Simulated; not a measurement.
TbBe₂H₂: start and end of a relaxation

A trial structure of TbBe₂H₂ was built thus: random cell by space group and Wyckoff sites (P6/mmm, No. 191). Lengths were set from tabulated atomic sizes, so they are only a guess.

start.cif

```cif
data_structure
_symmetry_space_group_name_H-M 'P6/mmm'
_symmetry_Int_Tables_number 191
_cell_length_a 4.3871
_cell_length_b 4.3871
_cell_length_c 3.7988
_cell_angle_alpha 90.000
_cell_angle_beta 90.000
_cell_angle_gamma 120.000
_cell_volume 63.32
loop_
_atom_site_label
_atom_site_type_symbol
_atom_site_symmetry_multiplicity
_atom_site_Wyckoff_symbol
_atom_site_fract_x
_atom_site_fract_y
_atom_site_fract_z
_atom_site_occupancy
Tb1 Tb 1 b 0.00000 0.00000 0.50000 1
Be1 Be 2 c 0.33333 0.66667 0.00000 1
H1 H 2 d 0.33333 0.66667 0.50000 1
```

These are results of DFT PBE, scalar-relativistic, plane waves, PAW, and for the lanthanide a 4f-in-core norm-conserving potential, in the program, not measurements. Cutoff 690 eV, Gaussian smearing, Γ-centred meshes. Cell and atoms relax first on a coarse mesh and then on a finer one. In between, the cell is made exact in the group found at 0.06 Å. In metals the finer mesh still leaves noise of several meV/atom or more. The steps can't lower the symmetry of their start. No spin polarisation.

end.cif

```cif
data_structure
_symmetry_space_group_name_H-M 'P6/mmm'
_symmetry_Int_Tables_number 191
_cell_length_a 3.9988
_cell_length_b 3.9988
_cell_length_c 3.5761
_cell_angle_alpha 90.000
_cell_angle_beta 90.000
_cell_angle_gamma 120.000
_cell_volume 49.52
loop_
_atom_site_label
_atom_site_type_symbol
_atom_site_symmetry_multiplicity
_atom_site_Wyckoff_symbol
_atom_site_fract_x
_atom_site_fract_y
_atom_site_fract_z
_atom_site_occupancy
Tb1 Tb 1 b 0.00000 0.00000 0.50000 1
Be1 Be 2 c 0.33333 0.66667 0.00000 1
H1 H 2 d 0.33333 0.66667 0.50000 1
```

The symmetry stays P6/mmm (No. 191). The volume per atom shrinks by 21.8 %, from 12.7 to 9.9 Å³. The shortest distance goes from 1.90 Å (Be–H) to 1.79 Å (Be–H). The energy falls by about 0.15 eV/atom (the start's value is from the coarse mesh).

```
Volume per atom                             : 9.90 Å³
Density                                     : 6.00 g/cm³
Formation energy                            : −0.20 eV/atom
Gap on the 12×12×10 mesh of the 5-atom cell : 0 eV (a metal)
```

Formation energies are uncorrected and refer to the elements' standard structures at the same level (H₂ as a molecule).

The last run used Gaussian smearing of 0.10 eV. With hydrogen, zero-point motion can shift formation energies by some tens of meV/atom. A structure relaxed within its symmetry needn't be a true minimum. In all, the 4 runs took 2.7 min on 1 thread of Intel(R) Xeon(R) Processor @ 2.50GHz (Skylake/Cascade Lake), on a shared host. Another cell of TbBe2H2 relaxed alike, in P-3m1, lies 20 meV/atom lower, so this cell isn't the stable form at this level.

The lanthanide is trivalent by construction, without f bands, f moments or other valences. The reference runs of the other elements, and any phases without the lanthanide, used 420 eV, which shifts energies against them by under 10 meV/atom. The lanthanide's reference is the lowest of its hcp, dhcp and fcc cells.
